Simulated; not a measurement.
Notes on Li₂GeO₃

```xyz
12
Lattice="0.0000 5.5342 0.0000 4.8102 -2.7671 0.0000 0.0000 0.0000 -4.7610" Properties=species:S:1:pos:R:3 pbc="T T T"
Li    1.6711    1.9087   -0.0114
Li    3.1391    0.8584   -2.3919
Li    3.1391   -0.8584   -0.0114
Li    1.6711    3.6255   -2.3919
Ge    0.0000    0.9425   -2.4224
Ge    0.0000    4.5917   -0.0419
O     1.3911    1.7029   -2.8052
O     3.4191    1.0642   -0.4247
O     3.4191   -1.0642   -2.8052
O     1.3911    3.8313   -0.4247
O     0.0000    0.6326   -0.7327
O     0.0000    4.9016   -3.1132
```

Method: r2SCAN, no spin polarisation; PAW, plane waves to 500 eV, 6×6×6 Γ-centred mesh, fermi-dirac occupations (width 0.0201 eV), atoms fixed.

- Charges: Bader charges in e: Li +0.90, Ge +2.55, O -1.47 to -1.41. In the mean Ge gives up most and O takes most.
- Formation energy: -2.03 eV an atom against the elements' usual phases (free molecules for gases, crystals otherwise, with no correction for O₂ or N₂), so it is bound against them; other compounds may still compete. Relaxing would lower it.
- Electronic structure: The gap is 5.19 eV, indirect (the least direct gap found is 5.39 eV). A semilocal functional usually gives too small a gap.
- Contacts: Ge–O at 1.63 Å: least valence density 1.42 e/Å³ and ELF 0.51 there. Li–O at 1.98 Å: least valence density 0.17 e/Å³ and ELF 0.04 there, a closed-shell (ionic or weak) contact. Both are smooth PAW fields, read partly inside the augmentation spheres.
- Stress: The pressure is 15.8 GPa (compression positive), so with the atoms held at these fractions the cell would first expand; the forces are large, so a full relaxation may end otherwise. The principal stresses 12.9, 13.9, 20.6 GPa differ, so its shape would change too.
- Band edges: Within 0.7 eV of the edges, the states project mainly on O p (97 %) below the gap and on Li s (47 %) and O s (29 %) above it.
- Forces: The largest is on O7 (and as large on other atoms): 4.13 eV/Å, components (3.51, 1.92, -1.01). It makes 179° with the line to a nearest neighbour, Ge5 at 1.63 Å, pointing away from it.

Origin: a known structure type with other elements, at an estimated volume, so it need not be a known compound. Caveats: atoms or cell far from equilibrium.

Time and hardware: the run behind this (12 atoms in its input) took 2.5 min on one thread (processor not recorded). The program was a development build.
